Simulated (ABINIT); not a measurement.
A run of ABINIT 10.8.3 (patched build) is set up as follows.

Contents of run.abi:

```
# Pseudopotentials
pp_dirpath "./"
pseudos "Ti.LDA_PW-JTH.xml, Cl.LDA_PW-JTH.xml"

# Structure
acell 7.3514131557 7.3514131557 8.8384890054
rprim
     0.8525569344    -0.5226343593     0.0000000000
     0.8525569344     0.5226343593     0.0000000000
    -0.0006981326     0.0000000000     0.9999997563
ntypat 2
znucl 22 17
natom 3
typat 1 2 2
xcart
     0.0000000000     0.0000000000     0.0000000000
     4.5620586812     0.0000000000     1.3512216496
     2.0679105651     0.0000000000     3.3259041711 Angstrom
chkprim 0
chksymtnons 0
tolsym 1.0e-6

# Plane-wave basis
ecut 25.0
pawecutdg 47.0

# k points
kptopt 1
ngkpt 6 6 4
nshiftk 1
shiftk 0.0 0.0 0.0

# Exchange and correlation
ixc 7

# Bands and occupations
nband 17
occopt 3
tsmear 0.05 eV

# SCF cycle
nstep 100
tolvrs 1.0e-9

# Output
iomode 3
prtwf 0
prtden 0
prteig 0
prtebands 0
```

Potentials or basis: JTH PAW LDA v2.0.

Launch:

```console
$ abinit run.abi > log 2>&1
```

(1) Predict the pressure.

(2) What does it give for the band gap on the k mesh?

Results:

(1) -9.8 GPa.

(2) none (metal or under the smearing width).

Caveat: semilocal functionals often make such compounds metallic where correlation or magnetic order opens a gap, which also shifts bond lengths.

Time and hardware: the LDA single point behind this (3 atoms in its input) needed 85 s of wall time on one thread of Intel Xeon Platinum 8488C (Sapphire Rapids). The host was shared with other jobs.
